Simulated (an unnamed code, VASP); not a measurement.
# Co (twin(10-11) boundary in hcp Co): VASP beside the unnamed code, part 2 of 3

One calculation is typed for both programs; each brings its own data sets. How far apart do they land? Of the first pair: The structure shown is the start of the unnamed-code relaxation below; VASP solves that cell, so the two are compared at the walk's first step.

VASP 6.6.1 and the unnamed code.

So far: The starting structure; the unnamed code: relaxation, PBE.

**3. VASP: single point, PBE, start cell, pair 1**

Level of this step: PBE, spin-polarised from a ferromagnetic start; plane waves and PAW (Co) (VASP).

The same cell, functional, mesh and smearing now go to VASP, with its own data sets.

Lines of VASP's logs that name or quote its potential files are left out.

INCAR

```
SYSTEM = Co
PREC = Accurate
ENCUT = 520
EDIFF = 1E-06
NELM = 200
ISMEAR = -1
SIGMA = 0.1
LREAL = .FALSE.
ALGO = Normal
GGA = PE
NBANDS = 142
ISPIN = 2
MAGMOM = 1.89 1.83 1.74 1.74 1.71 1.69 1.73 1.71 1.74 1.71 1.71 1.73 1.7 1.71 1.7 1.72 1.74 1.71 1.81 1.86
LASPH = .TRUE.
LMAXMIX = 4
LORBIT = 11
LWAVE = .FALSE.
LCHARG = .FALSE.
ISIF = 2
GGA_COMPAT = .FALSE.
KPAR = 4
```

POSCAR

```
Co
1.0
    4.7957693491      0.0000000000      0.0000000000
    0.6544340129      2.4184179297      0.0000000000
    0.0000000000      0.0000000000     28.8887866852
Co
20
Direct
    0.6287195636      0.4773070799      0.1730775354
    0.0921062187      0.7456137523      0.1841352168
    0.4090396890      0.0871470172      0.2394235547
    0.8724262713      0.3554537260      0.2504812015
    0.1893598642      0.6969869296      0.3057695394
    0.6527463901      0.9652936666      0.3168272209
    0.9696799168      0.3068269033      0.3721155588
    0.4330665155      0.5751336040      0.3831732402
    0.7500000356      0.9166668439      0.4384615781
    0.2133866409      0.1849735413      0.4495192249
    0.4330665155      0.5751336040      0.5158652443
    0.9696799168      0.3068269033      0.5269229257
    0.6527463901      0.9652936666      0.5822112636
    0.1893598642      0.6969869296      0.5932689450
    0.8724262713      0.3554537260      0.6485572829
    0.4090396890      0.0871470172      0.6596149298
    0.0921062187      0.7456137523      0.7149032677
    0.6287195636      0.4773070799      0.7259609491
    0.3117861000      0.1357738117      0.7812492870
    0.8483994382      0.8674671426      0.7923069684
```

KPOINTS

```
Automatic mesh
0
Gamma
10 10 1
0 0 0
```

PAW data sets: Co (PBE family, release 64).

Launch:

```console
$ mpirun -np 4 vasp_std
```

Numbers of over 12 decimals in the logs are rounded to 6 here.

Log:

```text
[banner, memory and clock lines left out]
running    4 mpi-ranks, on    1 nodes
 distrk:  each k-point on    1 cores,    4 groups
 distr:  one band on    1 cores,    1 groups

 POSCAR found type information on POSCAR Co
 POSCAR found :  1 types and      20 ions
|                                                                             |
|               ----> ADVICE to this user running VASP <----                  |
|                                                                             |
|     You have a (more or less) 'large supercell' and for larger cells it     |
|     might be more efficient to use real-space projection operators.         |
|     Therefore, try LREAL= Auto in the INCAR file.                           |
|     Mind: For very accurate calculation, you might also keep the            |
|     reciprocal projection scheme (i.e. LREAL=.FALSE.).                      |
|                                                                             |

 LDA part: xc-table for (Slater+PW92), standard interpolation
 POSCAR, INCAR and KPOINTS ok, starting setup
 FFT: planning ... GRIDC
 FFT: planning ... GRID_SOFT
 FFT: planning ... GRID
 WAVECAR not read
 entering main loop
       N       E                     dE             d eps       ncg     rms          rms(c)
DAV:   1     0.151265986424E+04    0.15127E+04   -0.74896E+04 17648   0.156E+03
DAV:   2     0.211679814129E+02   -0.14915E+04   -0.13841E+04 17608   0.337E+02
DAV:   3    -0.149692049931E+03   -0.17086E+03   -0.13600E+03 17738   0.148E+02
DAV:   4    -0.157655606697E+03   -0.79636E+01   -0.78096E+01 19218   0.374E+01
DAV:   5    -0.157781610621E+03   -0.12600E+00   -0.12597E+00 25212   0.362E+00    0.452E+01
DAV:   6    -0.242349475429E+03   -0.84568E+02   -0.20782E+02 22250   0.187E+02    0.987E+01
DAV:   7    -0.245750680953E+03   -0.34012E+01   -0.15317E+02 22796   0.149E+02    0.109E+02
DAV:   8    -0.168046673394E+03    0.77704E+02   -0.89607E+01 21588   0.934E+01    0.777E+01
DAV:   9    -0.343343924583E+03   -0.17530E+03   -0.19862E+02 21972   0.194E+02    0.123E+02
DAV:  10    -0.169396186659E+03    0.17395E+03   -0.92402E+01 24620   0.831E+01    0.705E+01
DAV:  11    -0.179885101751E+03   -0.10489E+02   -0.71615E+01 20048   0.976E+01    0.784E+01
DAV:  12    -0.162716806210E+03    0.17168E+02   -0.54443E+01 20864   0.757E+01    0.753E+01
DAV:  13    -0.153646965184E+03    0.90698E+01   -0.45200E+01 20706   0.679E+01    0.673E+01
DAV:  14    -0.138298118000E+03    0.15349E+02   -0.24442E+01 19932   0.629E+01    0.455E+01
[...]
DAV:  67    -0.136802905159E+03   -0.34305E-04   -0.17225E-06 12342   0.101E-02    0.575E-03
DAV:  68    -0.136802930714E+03   -0.25555E-04   -0.78994E-07 12310   0.412E-03    0.371E-03
DAV:  69    -0.136802939435E+03   -0.87211E-05   -0.23707E-07 12156   0.328E-03    0.254E-03
DAV:  70    -0.136802944150E+03   -0.47152E-05   -0.24176E-07 12008   0.357E-03    0.154E-03
DAV:  71    -0.136802949359E+03   -0.52085E-05   -0.13940E-07 11500   0.232E-03    0.123E-03
DAV:  72    -0.136802952216E+03   -0.28576E-05   -0.60595E-08 11728   0.126E-03    0.125E-03
DAV:  73    -0.136802954590E+03   -0.23738E-05   -0.65974E-08 11524   0.128E-03    0.714E-04
DAV:  74    -0.136802955503E+03   -0.91270E-06   -0.32576E-08 11590   0.547E-04
   1 F= -.13680296E+03 E0= -.13643899E+03  d E =-.727934E+00  mag=    33.6665
```

Parts of OUTCAR (step 3):

```text
ion  position               nearest neighbor table
   1  0.629  0.477  0.173-   4 2.50   2 2.50   2 2.50   2 2.50   3 2.51   3 2.51
   2  0.092  0.746  0.184-   1 2.50   1 2.50   3 2.50   3 2.50   1 2.50   4 2.51   4 2.51
   3  0.409  0.087  0.239-   6 2.50   4 2.50   4 2.50   2 2.50   2 2.50   4 2.50   5 2.51   5 2.51
                             1 2.51   1 2.51
   4  0.872  0.355  0.250-   1 2.50   3 2.50   3 2.50   5 2.50   5 2.50   3 2.50   2 2.51   2 2.51
                             6 2.51   6 2.51
   5  0.189  0.697  0.306-   6 2.50   6 2.50   8 2.50   4 2.50   4 2.50   6 2.50   3 2.51   3 2.51
                             7 2.51   7 2.51
   6  0.653  0.965  0.317-   5 2.50   5 2.50   3 2.50   7 2.50   7 2.50   5 2.50   8 2.51   8 2.51
                             4 2.51   4 2.51
   7  0.970  0.307  0.372-  10 2.50   8 2.50   8 2.50   6 2.50   6 2.50   8 2.50   9 2.51   9 2.51
                             5 2.51   5 2.51
   8  0.433  0.575  0.383-   7 2.50   7 2.50   9 2.50   9 2.50   5 2.50   7 2.50  10 2.51  10 2.51
                             6 2.51   6 2.51
   9  0.750  0.917  0.438-  10 2.50  10 2.50   8 2.50   8 2.50  10 2.50   7 2.51   7 2.51  11 2.95
                            11 2.95  12 3.02  12 3.02
  10  0.213  0.185  0.450-   7 2.50   9 2.50   9 2.50   9 2.50  12 2.50   8 2.51   8 2.51  11 2.51
                            11 2.51
  11  0.433  0.575  0.516-  12 2.50  12 2.50  14 2.50  12 2.50  13 2.51  13 2.51  10 2.51  10 2.51
                             9 2.95   9 2.95
  12  0.970  0.307  0.527-  11 2.50  11 2.50  13 2.50  13 2.50  10 2.50  11 2.50  14 2.51  14 2.51
                             9 3.02   9 3.02
  13  0.653  0.965  0.582-  14 2.50  14 2.50  16 2.50  12 2.50  12 2.50  14 2.50  11 2.51  11 2.51
                            15 2.51  15 2.51
  14  0.189  0.697  0.593-  13 2.50  13 2.50  11 2.50  15 2.50  15 2.50  13 2.50  16 2.51  16 2.51
                            12 2.51  12 2.51
  15  0.872  0.355  0.649-  18 2.50  16 2.50  16 2.50  14 2.50  14 2.50  16 2.50  17 2.51  17 2.51
                            13 2.51  13 2.51
  16  0.409  0.087  0.660-  13 2.50  15 2.50  15 2.50  17 2.50  17 2.50  15 2.50  14 2.51  14 2.51
                            18 2.51  18 2.51
  17  0.092  0.746  0.715-  18 2.50  18 2.50  16 2.50  16 2.50  18 2.50  20 2.50  15 2.51  15 2.51
                            19 2.51  19 2.51
  18  0.629  0.477  0.726-  15 2.50  17 2.50  17 2.50  19 2.50  19 2.50  17 2.50  20 2.51  16 2.51
                            20 2.51  16 2.51
  19  0.312  0.136  0.781-  20 2.50  20 2.50  18 2.50  18 2.50  20 2.50  17 2.51  17 2.51
  20  0.848  0.867  0.792-  19 2.50  19 2.50  19 2.50  17 2.50  18 2.51  18 2.51

  LATTYP: Found a base centered orthorhombic cell.
 ALAT       =     2.5054000000
 B/A-ratio  =     3.6954343480
 C/A-ratio  =    11.5306085597

 Subroutine GETGRP returns: Found  2 space group operations
 (whereof  1 operations were pure point group operations)

The static configuration has the point symmetry C_1 .
 The point group associated with its full space group is C_1h.

 Found     31 irreducible k-points:

   k-points           NKPTS =     31   k-points in BZ     NKDIM =     31   number of bands    NBANDS=    142

   dimension x,y,z NGX =    36 NGY =   20 NGZ =  216
   dimension x,y,z NGXF=    72 NGYF=   40 NGZF=  432

   ENCUT  =  520.0 eV  38.22 Ry    6.18 a.u.   8.92  4.66 53.71*2*pi/ulx,y,z

   NELECT =     180.0000    total number of electrons

 k-points in reciprocal lattice and weights: Automatic mesh
   0.00000000  0.00000000  0.00000000       0.010
   0.10000000 -0.00000000  0.00000000       0.020
   0.20000000 -0.00000000  0.00000000       0.020
   0.30000000 -0.00000000  0.00000000       0.020
   0.40000000 -0.00000000  0.00000000       0.020
   0.50000000 -0.00000000  0.00000000       0.010
   0.00000000  0.10000000  0.00000000       0.040
   0.20000000  0.10000000  0.00000000       0.040
   0.30000000  0.10000000  0.00000000       0.040
[...]
0.00000000  0.50000000  0.00000000       0.020
[...]
k-point     2 :       0.1000   -0.0000    0.0000
  band No.  band energies     occupation
    ...
    107       4.3536      0.99935
    108       4.3716      0.99922
    109       4.8067      0.94288
    110       4.9939      0.71746
    111       5.0706      0.54105
    112       5.5366      0.01104
    113       5.5715      0.00781
    114       5.7393      0.00147
    115       5.8279      0.00061
    116       6.0574      0.00006
    ...

 k-point     3 :       0.2000   -0.0000    0.0000
  band No.  band energies     occupation
    ...
    109       4.4511      0.99827
    110       4.6808      0.98309
    111       4.7937      0.94951
    112       4.8359      0.92497
    113       5.0027      0.69930
    114       5.3447      0.07067
    115       5.5609      0.00868
    116       6.1407      0.00003
    117       6.5090      0.00000
    118       7.0701      0.00000
    ...

 k-point     4 :       0.3000   -0.0000    0.0000
  band No.  band energies     occupation
    ...
    109       4.3678      0.99925
    110       4.3833      0.99912
    111       4.4000      0.99896
    112       4.5360      0.99597
    113       5.0193      0.66329
    114       5.2440      0.17235
    115       5.8630      0.00043
    116       6.0867      0.00005
    117       6.7570      0.00000
    118       7.2804      0.00000
    ...

 k-point     5 :       0.4000   -0.0000    0.0000
  band No.  band energies     occupation
    ...
    109       4.3407      0.99943
    110       4.3694      0.99924
    111       4.4072      0.99889
    112       4.7681      0.96045
    113       4.8531      0.91210
    114       5.5898      0.00651
    115       5.6980      0.00222
    116       6.3870      0.00000
    117       6.7307      0.00000
    118       7.5015      0.00000
    ...

 k-point     6 :       0.5000   -0.0000    0.0000
  band No.  band energies     occupation
    ...
    108       4.3454      0.99940
    109       4.3870      0.99909
    110       4.4128      0.99882
    111       4.5277      0.99629
    112       4.5435      0.99566
    113       5.2114      0.22392
    114       5.2521      0.16106
    115       6.0087      0.00010
    116       6.2468      0.00001
    117       6.9155      0.00000
    ...

 spin component 2
 k-point     1 :       0.0000    0.0000    0.0000
  band No.  band energies     occupation
    ...
     72       4.9770      0.75041
     73       4.9879      0.72941
     74       4.9967      0.71167
     75       5.0163      0.67000
     76       5.0396      0.61651
     77       5.0929      0.48558
     78       5.1248      0.40680
     79       5.1293      0.39599
     80       5.2379      0.18115
     81       5.2700      0.13833
    ...

  Total      -13.1786210    -10.6426297    -11.0727766      0.7404721     -0.0253741      0.0937687
  in kB      -63.0175636    -50.8909537    -52.9478314      3.5407916     -0.1213340      0.4483833
  external PRESSURE =     -55.6187829 kB  Pullay stress =       0.0000000 kB

  energy-cutoff  :      520.00
  volume of cell :      335.06
      direct lattice vectors                 reciprocal lattice vectors
     4.795769349  0.000000000  0.000000000     0.208517117 -0.056425605  0.000000000
     0.654434013  2.418417930  0.000000000     0.000000000  0.413493461  0.000000000
     0.000000000  0.000000000 28.888786685     0.000000000  0.000000000  0.034615507

 POSITION                                       TOTAL-FORCE (eV/Angst)
 -----------------------------------------------------------------------------------
      3.32756      1.15433      5.00000        -0.029020      0.007853      0.500644
      0.92968      1.80321      5.31944         0.107378     -0.029057      0.286031
      2.01869      0.21076      6.91666         0.018967     -0.005132     -0.212294
      4.41658      0.85964      7.23610        -0.042722      0.011561     -0.270612
      1.36426      1.68561      8.83331         0.017445     -0.004721      0.035977
      3.76214      2.33448      9.15275        -0.014671      0.003970     -0.002070
      4.85116      0.74204     10.74997        -0.026432      0.007153      0.123445
      2.45327      1.39091     11.06941         0.052104     -0.014100      0.060174
      4.19673      2.21688     12.66662        -0.147428      0.039895      0.921603
      1.14441      0.44734     12.98606        -0.041780      0.011306      0.086879
      2.45327      1.39091     14.90272         0.254698     -0.068922     -0.501906
      4.85116      0.74204     15.22216        -0.180934      0.048962     -0.556164
      3.76214      2.33448     16.81938        -0.050065      0.013548      0.025990
      1.36426      1.68561     17.13882         0.035335     -0.009562     -0.173069
      4.41658      0.85964     18.73603        -0.035935      0.009724      0.005262
      2.01869      0.21076     19.05548         0.033388     -0.009035     -0.027000
      0.92968      1.80321     20.65269        -0.042054      0.011380      0.269092
      3.32756      1.15433     20.97213         0.012350     -0.003342      0.213515
      1.58411      0.32836     22.56934         0.108649     -0.029401     -0.285675
      4.63643      2.09790     22.88879        -0.029274      0.007922     -0.499822
 -----------------------------------------------------------------------------------
    total drift:                                0.000168     -0.000033      0.000013

  FREE ENERGIE OF THE ION-ELECTRON SYSTEM (eV)
  ---------------------------------------------------
  free  energy   TOTEN  =      -136.8029555030 eV

  energy  without entropy=     -136.0750215212  energy(sigma->0) =     -136.43898851

 total charge
# of ion       s       p       d       tot
------------------------------------------
    1        0.462   0.342   7.218   8.022
    2        0.467   0.386   7.221   8.074
    3        0.478   0.499   7.245   8.223
    4        0.476   0.497   7.250   8.223
    5        0.479   0.501   7.247   8.228
    6        0.479   0.501   7.247   8.227
    7        0.478   0.501   7.247   8.226
    8        0.479   0.502   7.247   8.228
    9        0.448   0.432   7.211   8.091
   10        0.477   0.473   7.228   8.178
   11        0.464   0.454   7.219   8.137
   12        0.459   0.446   7.226   8.131
   13        0.481   0.502   7.244   8.228
   14        0.477   0.502   7.247   8.225
   15        0.479   0.501   7.248   8.228
   16        0.479   0.501   7.247   8.227
   17        0.476   0.497   7.250   8.222
   18        0.478   0.499   7.245   8.223
   19        0.467   0.387   7.221   8.074
   20        0.462   0.342   7.218   8.022
--------------------------------------------------
tot          9.444   9.266 144.729 163.438

 magnetization (x)
# of ion       s       p       d       tot
------------------------------------------
    1       -0.005  -0.028   1.876   1.844
    2       -0.007  -0.034   1.822   1.781
    3       -0.014  -0.050   1.742   1.678
    4       -0.013  -0.051   1.756   1.692
    5       -0.014  -0.052   1.724   1.659
    6       -0.013  -0.051   1.719   1.655
    7       -0.013  -0.054   1.722   1.655
    8       -0.014  -0.054   1.713   1.645
    9       -0.011  -0.045   1.814   1.758
   10       -0.014  -0.050   1.769   1.705
   11       -0.012  -0.049   1.781   1.721
   12       -0.010  -0.043   1.776   1.723
   13       -0.014  -0.053   1.720   1.653
   14       -0.014  -0.054   1.725   1.658
   15       -0.014  -0.051   1.713   1.648
   16       -0.013  -0.051   1.727   1.662
   17       -0.014  -0.051   1.756   1.691
   18       -0.014  -0.050   1.742   1.679
   19       -0.006  -0.034   1.822   1.782
   20       -0.005  -0.028   1.877   1.844
--------------------------------------------------
tot         -0.232  -0.933  35.298  34.133

[... 5 further parts left out ...]
```

The magnetic state follows from one typed start and may not be the lowest.

**4. Side by side**

Known differences besides the potentials themselves: VASP starts from the moments at which the unnamed code ended; the data sets hold 340 valence electrons in the unnamed code (on its PAW soft_1 files) and 180 in VASP; the cutoff is 420 eV in the unnamed code and 520 eV in VASP. Total energies have different zeros and are not compared.

Forces on 7 of the 20 atoms, those with the largest forces and the largest differences (eV/Å; atoms numbered as in POSCAR):

| atom | unnamed code x, y, z | VASP x, y, z |
| --- | --- | --- |
| Co1 | -0.035, 0.010, 0.477 | -0.029, 0.008, 0.501 |
| Co2 | 0.113, -0.031, 0.267 | 0.107, -0.029, 0.286 |
| Co9 | -0.151, 0.041, 0.957 | -0.147, 0.040, 0.922 |
| Co11 | 0.271, -0.073, -0.522 | 0.255, -0.069, -0.502 |
| Co12 | -0.192, 0.052, -0.577 | -0.181, 0.049, -0.556 |
| Co19 | 0.114, -0.031, -0.267 | 0.109, -0.029, -0.286 |
| Co20 | -0.036, 0.010, -0.477 | -0.029, 0.008, -0.500 |

The forces differ by 8.8 meV/Å r.m.s., which is 4.3 % of the r.m.s. force of 0.206 eV/Å (both taken over all components). Moments aren't recorded for both runs of this pair, so they may hold unlike magnetic states.

**5. The unnamed code: relaxation, PBE**

This run makes the geometry at which the two programs are then compared.

The structure compared here is the end of the unnamed-code relaxation.

This is the run of step 2 again, met here at its other cell.

(Continued in part 3 of 3.)

[Lines on the potential files, build, host, timing and source positions are cut from VASP's logs without a mark.]

[Logs are printed without paths, hosts, clocks, repeated set-up lines and the standing remarks that a program may print on its own settings, such as how far it seeks lower states.]

[Hosts, paths, dates, database ids (printed as entryN), source tags and the programs' standing remarks are cut or masked in the printed files.]

[VASP runs that did not converge can be left out without a line of their own.]
